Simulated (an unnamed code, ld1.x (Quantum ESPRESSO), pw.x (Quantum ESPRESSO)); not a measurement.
**boron (B): does the ultrasoft potential hold in the solid?**

| Quantity | Value |
| --- | --- |
| Element | boron |
| Generator | ld1.x (Quantum ESPRESSO) 7.5 |
| Type | ultrasoft |
| Functional | LDA (PW92) |
| Relativity | scalar-relativistic |
| Frozen core | [He] |
| Valence charge | 3 |
| Reference configuration | 2s2 2p1 |
| Partial waves | 2s (bound): rcut 1.30, rcutus 1.50 bohr; 2s channel at -0.1 Ry: rcut 1.30, rcutus 1.50 bohr; 2p (bound): rcut 1.55, rcutus 1.95 bohr; 2p channel at 0.4 Ry: rcut 1.55, rcutus 1.95 bohr; 3d channel at -0.1 Ry: rcut 1.50, rcutus 1.90 bohr; 3d channel at 2.5 Ry: rcut 1.50, rcutus 1.90 bohr |
| Local potential | all-electron potential smoothed inside 1.55 bohr (lloc = -1) |
| Core correction | a·sin(br)/r model core inside 1.45 bohr |
| Augmentation charge | built from norm-conserving waves at rcut, not smoothed further |

Atomic tests: cutoffs needed: 12 Ry and 18 Ry (the cutoffs (Ry, on a coarse ladder) from which the occupation-weighted sum of valence levels, in a spherical-Bessel basis at the reference potential, stays within 10 and 1 mRy of its value at 400 Ry); ghost test: no extra level below or beside the all-electron valence levels (s, p, d, f tested) (spherical-Bessel basis up to 400 Ry, 20 bohr box); largest excitation error: +105 meV (all-electron minus pseudo) for 2s1 2p0, out of 7 test configurations.

Crystal test: diamond B in pw.x 7.5, no spin, 11³ k-points, Fermi–Dirac smearing 0.01 Ry, cutoffs 40/600 Ry. The reference is all-electron LAPW (unnamed code) with the same functional, mesh and smearing; V0 and B0 come from Birch–Murnaghan fits to the pressures at five volumes. Errors are pseudo minus all-electron; Δ is the rms difference of the E(V) curves that follow from these fits, minima aligned, over ±6 % about the mean V0. Mesh and smearing are coarse, so the numbers serve the comparison and aren't converged zero-temperature values; the lattice is a test structure that the element need not adopt.

All-electron: a0 = 4.003 Å (V0 = 8.02 Å³/atom), B0 = 189.6 GPa.

Task: How far does the potential miss the all-electron equation of state?

Result: mean pressure error (GPa): -2.00; a0 (Å): 3.989; a0 error (%): -0.36; B0 error (%): -0.4; Δ (meV/atom): 3.5. The largest radius (1.95 bohr) exceeds half the bond length (1.64 bohr), so the spheres overlap, which is one possible source of error among others.

```
V (Å³/atom)  P all-electron (GPa)  P pseudo (GPa)
      7.621                 10.51            8.10
      7.821                  4.90            2.72
      8.022                 -0.11           -2.09
      8.223                 -4.58           -6.38
      8.423                 -8.58          -10.21
```

Task: At the middle volume, how do free energy and pressure move when the wave cutoff is lowered (ecutrho held at 600 Ry)?

Result:

| cutoff (Ry) | shift of F (meV/atom) | shift of P (GPa) |
| --- | --- | --- |
| 18 | +15.7 | -1.20 |
| 24 | +6.1 | -0.13 |
| 32 | +1.5 | -0.14 |

The run at the middle volume (56 k-points, 6 iterations) took about 6 s on one core of a shared host (Neoverse-V1, 32 threads, 247 GiB, load 23).
